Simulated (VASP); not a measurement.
## CsH: molecular dynamics

Aim: follow CsH in time and read averages from the run. The start is a cell from a database of measured crystal structures.

Program: VASP 6.6.1. Level of theory: PBEsol; plane waves and PAW (Cs_sv, H). Results are calculated unless marked as measured.

The database entry behind the starting cell differs from later determinations by our own check (0.1 to 0.3 % short, probably kX units), so it need not match the best structure at ambient conditions.

**1. The starting structure**

It takes space group Fm-3m (No. 225, cubic). Conventional cell: a = 6.376 Å, b = 6.376 Å, c = 6.376 Å, α = 90.00°, β = 90.00°, γ = 90.00°. Nearest to Cs lie 6 H at 3.19 Å. Nearest to H lie 6 Cs at 3.19 Å. Farther neighbours are not listed.

Coordinates:

```xyz
2
Lattice="0.0000 3.1880 3.1880 3.1880 0.0000 3.1880 3.1880 3.1880 0.0000" Properties=species:S:1:pos:R:3 pbc="T T T"
Cs    0.0000    0.0000    0.0000
H     3.1880    3.1880    3.1880
```

**2. Relax the host**

First cell and atoms are relaxed at a raised cutoff, so that later runs start from this functional's own cell.

Input file INCAR:

```
SYSTEM = CsH
PREC = Accurate
ENCUT = 350
EDIFF = 1E-06
NELM = 120
ISMEAR = 0
SIGMA = 0.1
LREAL = .FALSE.
ALGO = Normal
GGA = PS
NBANDS = 11
LORBIT = 11
LWAVE = .FALSE.
LCHARG = .FALSE.
KPAR = 4
IBRION = 2
NSW = 40
ISIF = 3
EDIFFG = -0.02
POTIM = 0.4
```

Input file POSCAR:

```
CsH
1.0
    0.0000000000      3.1880000000      3.1880000000
    3.1880000000      0.0000000000      3.1880000000
    3.1880000000      3.1880000000      0.0000000000
Cs H
1 1
Direct
    0.0000000000      0.0000000000      0.0000000000
    0.5000000000      0.5000000000      0.5000000000
```

Input file KPOINTS:

```
Automatic mesh
0
Gamma
5 5 5
0 0 0
```

PAW data sets: Cs_sv and H (PBE family, release 64).

The run is started by

```bash
> mpirun -np 4 vasp_std
```

The log of the run:

```text
[banner, memory and clock lines left out]
running    4 mpi-ranks, on    1 nodes
 distrk:  each k-point on    1 cores,    4 groups
 distr:  one band on    1 cores,    1 groups

 POSCAR found type information on POSCAR CsH
 POSCAR found :  2 types and       2 ions
|                                                                             |
|               ----> ADVICE to this user running VASP <----                  |
|                                                                             |
|     You enforced a specific xc type in the INCAR file but a different       |
|     [... a line on the potential file left out ...]
|     I HOPE YOU KNOW WHAT YOU ARE DOING!                                     |
|                                                                             |

 LDA part: xc-table for (Slater+PW92), standard interpolation
 POSCAR, INCAR and KPOINTS ok, starting setup
 FFT: planning ... GRIDC
 FFT: planning ... GRID_SOFT
 FFT: planning ... GRID
 WAVECAR not read
 entering main loop
       N       E                     dE             d eps       ncg     rms          rms(c)
DAV:   1     0.359531345560E+02    0.35953E+02   -0.34916E+03   220   0.573E+02
DAV:   2    -0.238734540724E+01   -0.38340E+02   -0.36900E+02   250   0.101E+02
DAV:   3    -0.528337557220E+01   -0.28960E+01   -0.28921E+01   265   0.310E+01
DAV:   4    -0.530650096327E+01   -0.23125E-01   -0.23124E-01   241   0.330E+00
DAV:   5    -0.530660753535E+01   -0.10657E-03   -0.10657E-03   269   0.232E-01    0.340E+00
DAV:   6    -0.468998255264E+01    0.61662E+00   -0.55388E-01   238   0.289E+00    0.143E+00
DAV:   7    -0.456574644109E+01    0.12424E+00   -0.50611E-01   243   0.266E+00    0.612E-01
DAV:   8    -0.458705819608E+01   -0.21312E-01   -0.59706E-02   235   0.109E+00    0.343E-01
DAV:   9    -0.458130803242E+01    0.57502E-02   -0.11381E-02   249   0.490E-01    0.345E-02
DAV:  10    -0.458154706744E+01   -0.23904E-03   -0.19132E-03   229   0.174E-01    0.316E-02
DAV:  11    -0.458161476714E+01   -0.67700E-04   -0.23175E-04   232   0.685E-02    0.188E-02
DAV:  12    -0.458160441212E+01    0.10355E-04   -0.39301E-05   252   0.306E-02    0.160E-03
DAV:  13    -0.458160529804E+01   -0.88591E-06   -0.46543E-06   226   0.918E-03
   1 F= -.45816053E+01 E0= -.45816053E+01  d E =-.458161E+01
 curvature:   0.00 expect dE= 0.000E+00 dE for cont linesearch  0.000E+00
 trial: gam= 0.00000 g(F)=  0.320E-62 g(S)=  0.457E-02 ort = 0.000E+00 (trialstep = 0.100E+01)
 search vector abs. value=  0.457E-02
 bond charge predicted
       N       E                     dE             d eps       ncg     rms          rms(c)
DAV:   1    -0.460043555521E+01   -0.18831E-01   -0.30599E-01   220   0.288E+00    0.502E-01
DAV:   2    -0.458899583637E+01    0.11440E-01   -0.14443E-02   220   0.602E-01    0.232E-01
DAV:   3    -0.458569976092E+01    0.32961E-02   -0.11351E-02   234   0.533E-01    0.516E-02
DAV:   4    -0.458569814768E+01    0.16132E-05   -0.60628E-05   240   0.576E-02    0.230E-02
DAV:   5    -0.458570451647E+01   -0.63688E-05   -0.13655E-05   229   0.210E-02    0.554E-03
DAV:   6    -0.458570399922E+01    0.51725E-06   -0.60470E-07   218   0.427E-03
   2 F= -.45857040E+01 E0= -.45857040E+01  d E =-.409870E-02
[...]
3 F= -.45910766E+01 E0= -.45910766E+01  d E =-.947130E-02
[...]
4 F= -.45854139E+01 E0= -.45854139E+01  d E =-.380861E-02
 curvature:  13.09 expect dE= 0.427E-01 dE for cont linesearch  0.427E-01
 ZBRENT: bracketing found
 ZBRENT: interpolating
 opt :   4.2512  next Energy=    -4.591752 (dE=-0.101E-01)
 bond charge predicted
       N       E                     dE             d eps       ncg     rms          rms(c)
DAV:   1    -0.475819951676E+01   -0.17279E+00   -0.33949E+00   220   0.946E+00    0.167E+00
DAV:   2    -0.462923647323E+01    0.12896E+00   -0.16453E-01   220   0.207E+00    0.775E-01
DAV:   3    -0.459192777807E+01    0.37309E-01   -0.12986E-01   226   0.182E+00    0.166E-01
DAV:   4    -0.459179178236E+01    0.13600E-03   -0.74921E-04   237   0.198E-01    0.771E-02
DAV:   5    -0.459180798778E+01   -0.16205E-04   -0.18260E-04   232   0.769E-02    0.190E-02
DAV:   6    -0.459180861016E+01   -0.62238E-06   -0.78958E-06   232   0.155E-02
   5 F= -.45918086E+01 E0= -.45918086E+01  d E =-.102033E-01
 curvature:  -0.21 expect dE=-0.138E-05 dE for cont linesearch -0.138E-05
 trial: gam=-0.03670 g(F)=  0.118E-64 g(S)=  0.666E-05 ort = 0.174E-03 (trialstep = 0.165E+01)
 search vector abs. value=  0.979E-08
 reached required accuracy - stopping structural energy minimisation
```

It took 9 s on 4 MPI ranks of AMD EPYC 7R43, shared host; peak memory 0.5 GiB; 33 s of CPU time.

The logs omit lines about the potential files and the build; timing stands in the text.

From OUTCAR (step 2):

```text
ion  position               nearest neighbor table
   1  0.000  0.000  0.000-
   2  0.500  0.500  0.500-

  LATTYP: Found a face centered cubic cell.
 ALAT       =     6.3760000000

 Subroutine GETGRP returns: Found 48 space group operations
 (whereof 48 operations were pure point group operations)

The static configuration has the point symmetry O_h .

 Found     10 irreducible k-points:

   k-points           NKPTS =     10   k-points in BZ     NKDIM =     10   number of bands    NBANDS=     11

   dimension x,y,z NGX =    28 NGY =   28 NGZ =   28
   dimension x,y,z NGXF=    56 NGYF=   56 NGZF=   56

   ENCUT  =  350.0 eV  25.72 Ry    5.07 a.u.   6.88  6.88  6.88*2*pi/ulx,y,z

   NELECT =      10.0000    total number of electrons

 k-points in reciprocal lattice and weights: Automatic mesh
   0.00000000  0.00000000  0.00000000       0.008
   0.20000000  0.00000000  0.00000000       0.064
   0.40000000  0.00000000  0.00000000       0.064
   0.20000000  0.20000000  0.00000000       0.048
   0.40000000  0.20000000  0.00000000       0.192
  -0.40000000  0.20000000  0.00000000       0.192
  -0.20000000  0.20000000  0.00000000       0.096
   0.40000000  0.40000000  0.00000000       0.048
  -0.40000000  0.40000000  0.00000000       0.096
  -0.40000000  0.40000000  0.20000000       0.192

 average (electrostatic) potential at core
       1 -50.4172       2 -32.2606

 E-fermi :   0.6667

 k-point     1 :       0.0000    0.0000    0.0000
  band No.  band energies     occupation
      1     -21.0894      2.00000
      2      -7.4511      2.00000
      3      -7.4511      2.00000
      4      -7.4511      2.00000
      5      -1.5400      2.00000
      6       5.5119      0.00000
      7       5.5119      0.00000
      8       5.5119      0.00000
      9       6.4521      0.00000
     10       7.4227      0.00000
    ...

 k-point     2 :       0.2000    0.0000    0.0000
  band No.  band energies     occupation
      1     -21.0540      2.00000
      2      -7.8534      2.00000
      3      -7.4911      2.00000
      4      -7.4911      2.00000
      5      -0.9024      2.00000
      6       4.3390      0.00000
      7       5.6547      0.00000
      8       5.6547      0.00000
      9       6.2388      0.00000
     10       6.9793      0.00000
    ...

 k-point     3 :       0.4000    0.0000    0.0000
  band No.  band energies     occupation
      1     -20.9956      2.00000
      2      -8.4015      2.00000
      3      -7.5539      2.00000
      4      -7.5539      2.00000
      5       0.1758      2.00000
      6       2.7319      0.00000
      7       5.1257      0.00000
      8       5.1257      0.00000
      9       7.3076      0.00000
     10       8.3613      0.00000
    ...

  Total       -0.0107218     -0.0107218     -0.0107218      0.0000000     -0.0000000     -0.0000000
  in kB       -0.2843028     -0.2843028     -0.2843028      0.0000000     -0.0000000     -0.0000000
  external PRESSURE =      -0.2843028 kB  Pullay stress =       0.0000000 kB

  energy-cutoff  :      350.00
  volume of cell :       60.42
      direct lattice vectors                 reciprocal lattice vectors
     0.000000000  3.114509581  3.114509581    -0.160538919  0.160538919  0.160538919
     3.114509581  0.000000000  3.114509581     0.160538919 -0.160538919  0.160538919
     3.114509581  3.114509581  0.000000000     0.160538919  0.160538919 -0.160538919

 POSITION                                       TOTAL-FORCE (eV/Angst)
 -----------------------------------------------------------------------------------
      0.00000      0.00000      0.00000         0.000000      0.000000     -0.000000
      3.11451      3.11451      3.11451         0.000000      0.000000      0.000000
 -----------------------------------------------------------------------------------
    total drift:                               -0.000000      0.000000      0.000000

  FREE ENERGIE OF THE ION-ELECTRON SYSTEM (eV)
  ---------------------------------------------------
  free  energy   TOTEN  =        -4.5918086102 eV

  energy  without entropy=       -4.5918086102  energy(sigma->0) =       -4.59180861

 reached required accuracy - stopping structural energy minimisation

 total charge
# of ion       s       p       d       tot
------------------------------------------
    1        1.860   4.681   0.041   6.582
    2        0.482   0.000   0.000   0.482
--------------------------------------------------
tot          2.342   4.681   0.041   7.064

[... 3 further parts left out ...]
```

The gap is read on the k-mesh alone, so it is an upper bound where the band edges lie off the mesh. The PAW data sets were made with PBE, which is usual practice but a small mismatch for other functionals. The run keeps the 48 symmetry operations of its start, so it cannot find a distortion of lower symmetry.

The steps of the relaxation:

| step | energy less that of the first step (eV) | largest force (eV/Å) | pressure (GPa) | volume (Å³) |
| --- | --- | --- | --- | --- |
| 1 | 0.0000 | 0.0000 | -0.69 | 64.80 |
| 2 | -0.0041 | 0.0000 | -0.55 | 63.75 |
| 3 | -0.0095 | 0.0000 | -0.20 | 61.51 |
| 4 | -0.0038 | 0.0000 | 0.66 | 57.18 |
| 5 | -0.0102 | 0.0000 | -0.03 | 60.42 |

| conventional cell, symmetrised | before | after | change |
| --- | --- | --- | --- |
| a (Å) | 6.376 | 6.229 | -2.3 % |
| b (Å) | 6.376 | 6.229 | -2.3 % |
| c (Å) | 6.376 | 6.229 | -2.3 % |
| volume (Å³/atom) | 32.40 | 30.21 | -6.8 % |

The relaxed structure:

```cif
data_structure
_symmetry_space_group_name_H-M 'P 1'
_symmetry_Int_Tables_number 1
_cell_length_a 4.4046
_cell_length_b 4.4046
_cell_length_c 4.4046
_cell_angle_alpha 60.000
_cell_angle_beta 60.000
_cell_angle_gamma 60.000
_cell_volume 60.42
loop_
_atom_site_label
_atom_site_type_symbol
_atom_site_fract_x
_atom_site_fract_y
_atom_site_fract_z
_atom_site_occupancy
Cs1 Cs 0.00000 0.00000 0.00000 1
H2 H 0.50000 0.50000 0.50000 1
```

This step gave:

```yaml
electronic_cycles: 40
electrons: 10
free_energy_toten: -4.592 eV
fermi_energy: 0.6667 eV
labelled_metallic_from_the_levels_on_this_mesh: no
gap_on_the_k_mesh: 2.556 eV
least_direct_gap_on_the_k_mesh: 2.556 eV
```

The run ended after 5 ionic steps, 0.010 eV below its first step, once forces and stress met EDIFFG = -0.02.

**3. Relax the host again, on a new basis**

The volume changed by more than 5 %, so the plane waves of the start no longer fit; a second relaxation removes that error.

INCAR: that of step 2 with these lines changed.

```diff
@@ -16,3 +16,3 @@
 IBRION = 2
-NSW = 40
+NSW = 30
 ISIF = 3
```

Input file POSCAR:

```
CsH
1.0
    0.0000000000      3.1145095815      3.1145095815
    3.1145095815      0.0000000000      3.1145095815
    3.1145095815      3.1145095815      0.0000000000
Cs H
1 1
Direct
    0.0000000000      0.0000000000      0.0000000000
    0.5000000000      0.5000000000      0.5000000000
```

KPOINTS is that of step 2.

The run is started by

```bash
> mpirun -np 4 vasp_std
```

The log of the run:

```text
[banner, memory and clock lines left out]
running    4 mpi-ranks, on    1 nodes
 distrk:  each k-point on    1 cores,    4 groups
 distr:  one band on    1 cores,    1 groups

 POSCAR found type information on POSCAR CsH
 POSCAR found :  2 types and       2 ions
 [... a notice as in an earlier step ...]

 LDA part: xc-table for (Slater+PW92), standard interpolation
 POSCAR, INCAR and KPOINTS ok, starting setup
 FFT: planning ... GRIDC
 FFT: planning ... GRID_SOFT
 FFT: planning ... GRID
 WAVECAR not read
 entering main loop
       N       E                     dE             d eps       ncg     rms          rms(c)
DAV:   1     0.379713199305E+02    0.37971E+02   -0.34506E+03   220   0.562E+02
DAV:   2    -0.252287792915E+01   -0.40494E+02   -0.39261E+02   288   0.107E+02
DAV:   3    -0.531692835675E+01   -0.27941E+01   -0.27920E+01   279   0.309E+01
DAV:   4    -0.533350115247E+01   -0.16573E-01   -0.16572E-01   244   0.284E+00
DAV:   5    -0.533356496677E+01   -0.63814E-04   -0.63814E-04   272   0.180E-01    0.347E+00
DAV:   6    -0.470234430843E+01    0.63122E+00   -0.55757E-01   232   0.307E+00    0.147E+00
DAV:   7    -0.457110603078E+01    0.13124E+00   -0.50954E-01   243   0.280E+00    0.604E-01
DAV:   8    -0.459063171363E+01   -0.19526E-01   -0.59479E-02   237   0.114E+00    0.323E-01
DAV:   9    -0.458532884550E+01    0.53029E-02   -0.10745E-02   252   0.499E-01    0.325E-02
DAV:  10    -0.458552888038E+01   -0.20003E-03   -0.17497E-03   223   0.171E-01    0.297E-02
DAV:  11    -0.458558030718E+01   -0.51427E-04   -0.20413E-04   229   0.661E-02    0.188E-02
DAV:  12    -0.458556983851E+01    0.10469E-04   -0.37051E-05   244   0.311E-02    0.159E-03
DAV:  13    -0.458557061517E+01   -0.77666E-06   -0.43439E-06   237   0.887E-03
   1 F= -.45855706E+01 E0= -.45855706E+01  d E =-.458557E+01
 curvature:   0.00 expect dE= 0.000E+00 dE for cont linesearch  0.000E+00
 trial: gam= 0.00000 g(F)=  0.147E-64 g(S)=  0.234E-04 ort = 0.000E+00 (trialstep = 0.100E+01)
 search vector abs. value=  0.234E-04
 reached required accuracy - stopping structural energy minimisation
```

It took 3.2 s on 4 MPI ranks; peak memory 0.45 GiB.

From OUTCAR (step 3):

```text
  LATTYP: Found a face centered cubic cell.
 ALAT       =     6.2290191630

The static configuration has the point symmetry O_h .

 Found     10 irreducible k-points:

   ENCUT  =  350.0 eV  25.72 Ry    5.07 a.u.   6.72  6.72  6.72*2*pi/ulx,y,z

   NELECT =      10.0000    total number of electrons

 E-fermi :   0.6677

 k-point     1 :       0.0000    0.0000    0.0000
  band No.  band energies     occupation
      1     -21.0893      2.00000
      2      -7.4511      2.00000
      3      -7.4511      2.00000
      4      -7.4511      2.00000
      5      -1.5385      2.00000
      6       5.5126      0.00000
      7       5.5126      0.00000
      8       5.5126      0.00000
      9       6.4552      0.00000
     10       7.4230      0.00000
    ...

 k-point     2 :       0.2000    0.0000    0.0000
  band No.  band energies     occupation
      1     -21.0539      2.00000
      2      -7.8534      2.00000
      3      -7.4911      2.00000
      4      -7.4911      2.00000
      5      -0.9016      2.00000
      6       4.3406      0.00000
      7       5.6553      0.00000
      8       5.6553      0.00000
      9       6.2411      0.00000
     10       6.9795      0.00000
    ...

  Total       -0.0201228     -0.0201228     -0.0201228      0.0000000      0.0000000     -0.0000000
  in kB       -0.5335807     -0.5335807     -0.5335807      0.0000000      0.0000000     -0.0000000
  external PRESSURE =      -0.5335807 kB  Pullay stress =       0.0000000 kB

  energy-cutoff  :      350.00
  volume of cell :       60.42
      direct lattice vectors                 reciprocal lattice vectors
     0.000000000  3.114509582  3.114509582    -0.160538919  0.160538919  0.160538919
     3.114509582  0.000000000  3.114509582     0.160538919 -0.160538919  0.160538919
     3.114509582  3.114509582  0.000000000     0.160538919  0.160538919 -0.160538919

 POSITION                                       TOTAL-FORCE (eV/Angst)
 -----------------------------------------------------------------------------------
      0.00000      0.00000      0.00000         0.000000      0.000000      0.000000
      3.11451      3.11451      3.11451         0.000000     -0.000000     -0.000000
 -----------------------------------------------------------------------------------
    total drift:                               -0.000000      0.000000      0.000000

  FREE ENERGIE OF THE ION-ELECTRON SYSTEM (eV)
  ---------------------------------------------------
  free  energy   TOTEN  =        -4.5855706152 eV

  energy  without entropy=       -4.5855706152  energy(sigma->0) =       -4.58557062

 total charge
# of ion       s       p       d       tot
------------------------------------------
    1        1.860   4.682   0.041   6.583
    2        0.482   0.000   0.000   0.482
--------------------------------------------------
tot          2.342   4.682   0.041   7.065

[... 6 parts as in an earlier step ...]

[... 5 further parts left out ...]
```

Little changed from the start: no atom moved by 0.005 Å and no cell edge by 0.1 %.

This step gave:

```
electronic cycles              : 13
free energy (TOTEN)            : -4.586 eV
Fermi energy                   : 0.6677 eV
gap on the k-mesh              : 2.557 eV
least direct gap on the k-mesh : 2.557 eV
```

The start already met the threshold, so nothing moved.

[end of part 1 of 3]

[Lines on the potential files, build, host, timing and source positions are cut from VASP's logs without a mark.]

[Logs are printed without paths, hosts, clocks, repeated set-up lines and the standing remarks that a program may print on its own settings, such as how far it seeks lower states.]

[Hosts, paths, dates, database ids (printed as entryN), source tags and the programs' standing remarks are cut or masked in the printed files.]

[Runs that stopped without an error message from VASP are left out.]
